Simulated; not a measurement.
Below is a relaxed structure of MgCd3S4. The cell was found from a structure generator's guess, not taken from experiment.

These are results of DFT PBE, scalar-relativistic, plane waves, PAW, not measurements. Cutoff 420 eV, Γ-centred mesh, Gaussian smearing, no spin polarisation.

```
CELL_PARAMETERS angstrom
3.84594 -5.43554 0.00000
3.84594 5.43554 0.00000
0.00000 0.00000 3.84580
ATOMIC_POSITIONS crystal
Mg 0.50000 0.50000 0.00000
Cd 0.00000 0.00000 0.00000
Cd 0.00000 0.50000 0.50000
Cd 0.50000 0.00000 0.50000
S 0.74615 0.25385 0.00000
S 0.74155 0.74155 0.50000
S 0.25845 0.25845 0.50000
S 0.25385 0.74615 0.00000
```

Energies over the elements count from the elements' standard structures at the same level, with no fitted energy shifts.

(1) What space group does it have?

(2) What is its formation energy per atom?

(3) Is it a metal?

Results:

(1) Cmmm (No. 65), with Mg and Cd ordered on rock salt sites. Conventional cell: a = 7.692 Å, b = 10.871 Å, c = 3.846 Å. Around Mg lie 6 S at 2.67–2.68 Å; Cd on a site of symmetry mmm is surrounded by 6 S at 2.76–2.77 Å; around Cd on a site of symmetry 2/m lie 6 S at 2.72 Å; around S on a site of symmetry m2m lie 1 Mg at 2.68 Å and 5 Cd at 2.72–2.76 Å; 1 more site not described.

(2) −0.738 eV/atom.

(3) No, the gap on the 6×6×10 mesh is 0.26 eV.

The last run used a 6×6×10 mesh (in the run's order of axes) for its 8-atom cell and Gaussian smearing of 0.01 eV. Kohn–Sham gaps at this level usually fall short of measured ones. The reference form of S is held partly by dispersion forces, which this level lacks. Small gaps are read on the mesh alone, and bands can cross between its points. A structure relaxed within its symmetry needn't be a true minimum. Another cell of MgCd3S4 relaxed alike, in P-43m, lies 112 meV/atom lower, so this cell isn't the stable form at this level.

Wall-clock times with 8 atoms in the input, where recorded: PBE single point, 4.7 s; PBE cell relaxation (3 runs), 21 to 78 s each. They ran on one thread of AMD EPYC 9R45 (Zen 5). Launch command: `dft run input.yaml --threads 1 --pin off --max-ram 2560MiB --backend cpu --events-out ev --progress --plain --runs-dir out`. The times give a sense of scale, and aren't a controlled comparison. The hosts were shared, so the times are rough. The program was a development build.
